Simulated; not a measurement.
Al3BAs4, ordered on the zincblende lattice (P-43m) with 8 atoms a cell at its r2SCAN geometry, run in a PAW code at 2 levels of theory. Spin-unpolarised throughout. Whether this structure exists isn't addressed.

The r2SCAN input:
```yaml
crystal:
  lattice:
    - [5.4679433241, 0.0, 0.0]
    - [0.0, 5.4679433241, 0.0]
    - [0.0, 0.0, 5.4679433241]
  atoms:
    - { symbol: B, position: [0.0, 0.0, 0.0] }
    - { symbol: As, position: [0.2286286198, 0.2286286198, 0.2286286198] }
    - { symbol: Al, position: [0.5, 0.5, 0.0] }
    - { symbol: As, position: [0.7713713802, 0.7713713802, 0.2286286198] }
    - { symbol: Al, position: [0.5, 0.0, 0.5] }
    - { symbol: As, position: [0.7713713802, 0.2286286198, 0.7713713802] }
    - { symbol: Al, position: [0.0, 0.5, 0.5] }
    - { symbol: As, position: [0.2286286198, 0.7713713802, 0.7713713802] }
kpoints:
  mp_grid: { grid: [6, 6, 6] }
  band_path:
    path: [[0.0, 0.0, 0.0], [0.0, 0.5, 0.0], [0.5, 0.5, 0.0], [0.5, 0.5, 0.5]]
    npoints: 1
hamiltonian:
  xc: r2scan
scf:
  occupations: { method: fixed }
  n_extra_bands: 6
output:
  forces: true
  stress: true
  eigenvalues: true
  write_density: true
  write_potential: true
  elf: true
  volumetric_format: npy
```

Main results, then, where recorded, the levels near the gap in eV from the Fermi energy (columns number the bands from 0), one row a point of the path (Γ, X, M, R):
```
Crystal: 8 atoms, lattice volume = 163.483 Å³
Symmetry: 24 space group operations
Space group: P-43m (ITA 215)
```
```
Basis set: ecut = 500 eV, 4139 PW (Γ)
Bands: 42, of which v1, the nominal top of the filled ones, is band 36 counted from 1 (35 counted from 0)
k-points: 20 of 216 (time reversal used)
Free energy (F): -21238.918815 eV
Fermi energy:    7.158659 eV
--- Forces (eV/Å), atoms counted from 1 ---
  atom   1  B       0.00000      0.00000      0.00000
  atom   2  As    -0.00071    -0.00071    -0.00071
  atom   3  Al      0.00000      0.00000      0.00000
  atom   4  As      0.00071      0.00071    -0.00071
  atom   5  Al      0.00000      0.00000      0.00000
  atom   6  As      0.00071    -0.00071      0.00071
  atom   7  Al      0.00000      0.00000      0.00000
  atom   8  As    -0.00071      0.00071      0.00071
--- Stress (GPa, compression-positive) ---
        0.002211       0.000000       0.000000
        0.000000       0.002211       0.000000
        0.000000       0.000000       0.002211
  P = ⅓ Tr σ = 0.0022 GPa (0.022 kbar)
```
```tsv
band_32	band_33	band_34	band_35	band_36	band_37	band_38
-2.451	0.000	0.000	0.000	1.431	1.572	1.572
-2.031	-2.031	-1.206	-1.206	2.105	2.491	3.903
-1.558	-1.558	-1.110	-0.616	2.649	2.828	4.082
-0.881	-0.881	-0.680	-0.680	0.829	2.801	2.801
```

The r2SCAN gap is indirect, 0.83 eV (Γ to R), below the direct gap of 1.43 eV at Γ.

HSE06. Against the first input these blocks differ (the band path and keys that only write files left aside):
```yaml
kpoints:
  mp_grid: { grid: [4, 4, 4] }
hamiltonian:
  xc: hse06
```

```
Basis set: ecut = 420 eV, 3191 PW (Γ)
Bands: 42, of which v1, the nominal top of the filled ones, is band 36 counted from 1 (35 counted from 0)
k-points: 10 of 64 (time reversal used)
Exchange kernel: α = 0.2500, screened, ω = 0.2079 Å⁻¹, Wigner–Seitz truncation, v(0) = 1046.3736 eV·Å³, q-mesh 4×4×4
hybrid outer 1: dexx = +2.253e-2 eV, tail = 1.75e-4 eV
hybrid outer 2: dexx = +2.056e-6 eV, tail = 5.38e-8 eV, Δε = 1.55e-3 eV, ΔF = 2.18e-3 eV/Å
Free energy (F): -21201.305181 eV
Fermi energy:    6.935368 eV
--- Forces (eV/Å), atoms counted from 1 ---
  atom   1  B       0.00000      0.00000      0.00000
  atom   2  As    -0.06230    -0.06230    -0.06230
  atom   3  Al      0.00000      0.00000      0.00000
  atom   4  As      0.06230      0.06230    -0.06230
  atom   5  Al      0.00000      0.00000      0.00000
  atom   6  As      0.06230    -0.06230      0.06230
  atom   7  Al      0.00000      0.00000      0.00000
  atom   8  As    -0.06230      0.06230      0.06230
--- Stress (GPa, compression-positive) ---
       -0.119877       0.000000       0.000000
        0.000000      -0.119877       0.000000
        0.000000       0.000000      -0.119877
  P = ⅓ Tr σ = -0.1199 GPa (-1.199 kbar)
```
```tsv
band_32	band_33	band_34	band_35	band_36	band_37	band_38
-2.598	0.000	0.000	0.000	1.836	1.855	1.855
-2.142	-2.142	-1.270	-1.270	2.461	2.847	4.262
-1.635	-1.635	-1.177	-0.657	3.089	3.222	4.427
-0.936	-0.936	-0.730	-0.730	1.225	3.093	3.093
```

With HSE06 the valence top lies at Γ and the conduction bottom at R, 1.23 eV higher; the smallest vertical gap, at Γ, is 1.84 eV. The mean stress, -0.1 GPa, is small, and the program warns that its thresholds are loose for a hybrid's stress.

The hybrids run on coarser meshes, which limits their stresses and small splittings of levels.

Totals of different functionals can't be compared.

Spin-orbit coupling is left out.

Run times: 5 timed runs behind this (inputs of 8 atoms) needed 4 to 48 s of wall time each (median 6.4 s), on 4 threads of Intel Xeon Platinum 8581C (Emerald Rapids). Among them: r2SCAN single point, 4.2 s; r2SCAN relaxation, 6.4 s; HSE06 single point, 48 s. Launch command: `dft run input.yaml --threads 4 --pin off --max-ram 6451MiB --backend cpu --events-out ev --progress --plain --runs-dir out`. This isn't a like-for-like benchmark. The hosts were shared, and the program was a development build.
